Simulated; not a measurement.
Method: DFT PBE, scalar-relativistic, plane waves, PAW. All cells share a 420 eV cutoff and Γ-centred k meshes spaced about 0.3 Å⁻¹ or finer (0.25 for metals, 2π included). Collinear spin in cells that started with moments and kept them past the coarse steps, no spin elsewhere.

These are static total energies at zero pressure. All come from trial cells, and lower structures may exist.

Question: Order these relaxed structures of CsYb3Ta2W by energy, lowest first, with the energy over the lowest of them.
A.

Space group P-6m2 (No. 187). a = 5.129 Å, b = 5.129 Å, c = 8.738 Å, α = 90.00°, β = 90.00°, γ = 120.00°
```json
{"atom": "Cs", "site": "1b", "symmetry": "-6m2", "x": "0.0000", "y": "0.0000", "z": "0.5000"}
{"atom": "Yb", "site": "2h", "symmetry": "3m.", "x": "0.3333", "y": "0.6667", "z": "0.8209"}
{"atom": "Yb", "site": "1f", "symmetry": "-6m2", "x": "0.6667", "y": "0.3333", "z": "0.5000"}
{"atom": "Ta", "site": "1a", "symmetry": "-6m2", "x": "0.0000", "y": "0.0000", "z": "0.0000"}
{"atom": "Ta", "site": "1e", "symmetry": "-6m2", "x": "0.6667", "y": "0.3333", "z": "0.0000"}
{"atom": "W", "site": "1d", "symmetry": "-6m2", "x": "0.3333", "y": "0.6667", "z": "0.5000"}
```

B.

Space group R-3m:H (No. 166). a = 6.254 Å, b = 6.254 Å, c = 16.427 Å, α = 90.00°, β = 90.00°, γ = 120.00°
```csv
atom,site,symmetry,x,y,z
Cs,3b,-3m,0.6667,0.3333,0.8333
Yb,9e,.2/m,0.0000,0.5000,0.0000
Ta,6c,3m,0.3333,0.6667,0.8144
W,3a,-3m,0.0000,0.0000,0.0000
```

C.

Space group P4/mmm (No. 123). a = 5.001 Å, b = 5.001 Å, c = 11.142 Å, α = 90.00°, β = 90.00°, γ = 90.00°
```csv
atom,site,symmetry,x,y,z
Cs,1a,4/mmm,0.0000,0.0000,0.0000
Yb,2g,4mm,0.0000,0.0000,0.3309
Yb,1c,4/mmm,0.5000,0.5000,0.0000
Ta,2e,mmm.,0.0000,0.5000,0.5000
W,1d,4/mmm,0.5000,0.5000,0.5000
```

Answer: C (0 meV/atom), B (18 meV/atom), A (165 meV/atom). Forms: C P4/mmm, no spin; B R-3m, moments up to 0.0 μB; A P-6m2, moments up to 1.0 μB. Counting all near atoms (those within 1.25 times the shortest distance at each site; a plus sign parts nearer from farther groups; a slash parts the counts of unlike sites): C has Cs 6, Yb 4/4+2, Ta 2, W 4; B has Cs 6+6, Yb 10, Ta 1, W 2; A has Cs 6, Yb 6/1+7, Ta 3+6, W 8. Even the lowest lies +1.28 eV/atom against the elements.

Spin–orbit coupling, which can matter for Ta and W, is left out. The 4f shell of Yb is treated without a Hubbard U. The magnetic state reached may not be the lowest. The P4/mmm cell has imaginary phonons, to 97i cm⁻¹ on its k mesh, which in a cell without a gap can be an artefact. Without a clear test, and held by symmetry: R-3m and P-6m2.

Some candidate types were left out of the draw beforehand, so a known form may be missing.

Cost: 6 of the runs behind this (PBE cell relaxation; inputs of 7 atoms) took 2.1 to 11 min of wall time each (median 4 min), on one thread of Intel Xeon Platinum 8259CL (Skylake/Cascade Lake). Launch command: `dft run input.yaml --threads 1 --pin off --max-ram 2560MiB --backend cpu --events-out ev --progress --plain --runs-dir out`. The hosts were shared, so the times are rough. The program was a development build.
